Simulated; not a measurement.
The elements of this relaxed trial crystal are hidden behind letters.

```
lattice vectors (Å)
   0.0000    2.8493    2.8493
   2.8493    0.0000    2.8493
   2.8493    2.8493    0.0000
fractional positions
X 0.7500 0.7500 0.7500
Z 0.0000 0.0000 0.0000
```

These are results of an electronic-structure code, DFT PBE, scalar-relativistic, plane waves, PAW, not measurements. Cutoff 420 eV, Γ-centred 16×16×16 mesh (2-atom cell), Gaussian smearing of 0.10 eV, collinear spin.

* Space group: F-43m (No. 216)
* Conventional cell: a = 5.699 Å
* Volume per atom: 23.13 Å³
* Density: 4.66 g/cm³
* Energy over the elements: −0.29 eV/atom
* Gap on the 16×16×16 mesh of the 2-atom cell: 0 eV (a metal)
* Net moment per atom: 1.25 μB

Energies are uncorrected and count from the elements' standard states at the same level.

Question: X is a d-block element of period 4 and Z is a p-block element of period 4. Which elements are they?

Answer: X = V, Z = Se, so the formula is VSe, here in the zinc blende type. Density times volume gives a mean mass of 4.66 × 23.13/1.6605 = 64.9 u per atom, and this set has 65.0 u. Around V lie 4 Se at 2.47 Å; Se is surrounded by 4 V at 2.47 Å. Other sets within the hints have nearly the same mass, so mass alone doesn't settle it; this one was computed.

No Hubbard U is applied to the 3d shell of V. Another magnetic order may lie lower. A structure relaxed within its symmetry needn't be a true minimum.

Wall times with 2 atoms in the input, where recorded: PBE single point, 6.2 s; PBE cell relaxation (2 runs), 18 s to 1.9 min each. They ran on one thread of AMD EPYC 7R43 (Zen 3). Launch command: `dft run input.yaml --threads 1 --pin off --max-ram 2048MiB --backend cpu --events-out ev --progress --plain --runs-dir out`. Each time covers all that its run computed. The hosts were shared with other jobs. The program was a development build.
